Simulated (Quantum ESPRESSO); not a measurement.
BPt: Wannier functions under several settings

```
CELL_PARAMETERS angstrom
-1.61132 1.61132 2.25163
1.61132 -1.61132 2.25163
1.61132 1.61132 -2.25163
ATOMIC_POSITIONS crystal
B 0.50000 0.50000 0.00000
Pt 0.00000 0.00000 0.00000
```

The cell was built by a generator and needn't be a form met in nature.

All runs used Quantum ESPRESSO 7.5; potentials PseudoDojo 0.4.1 SR PBEsol standard; k mesh 10 × 10 × 10; given cell; no spin polarisation; cutoff 1143 eV; occupations fermi-dirac, width 0.05 eV.

| level | start | Wannier mesh | spread a function (Å²) | RMS miss of the bands (meV) |
| --- | --- | --- | --- | --- |
| PBEsol | atomic projections with disentanglement | 7 × 7 × 7 | 1.20 | 7 |
| PBEsol | atomic projections with disentanglement, not minimised | 7 × 7 × 7 | ? | ? |
| PBEsol | SCDM with an erfc weight | 7 × 7 × 7 | 1.91 | 22 |

Task: What stands in the row left open?

Result: Spread a function 1.27 Å²; RMS miss of the bands 9 meV.

Timing: 3 timed runs behind this (inputs of 2 atoms) needed 4.2 to 4.9 min of wall time each, on one thread of Intel Xeon 6975P-C (Granite Rapids). The hosts were shared, so the times are rough.
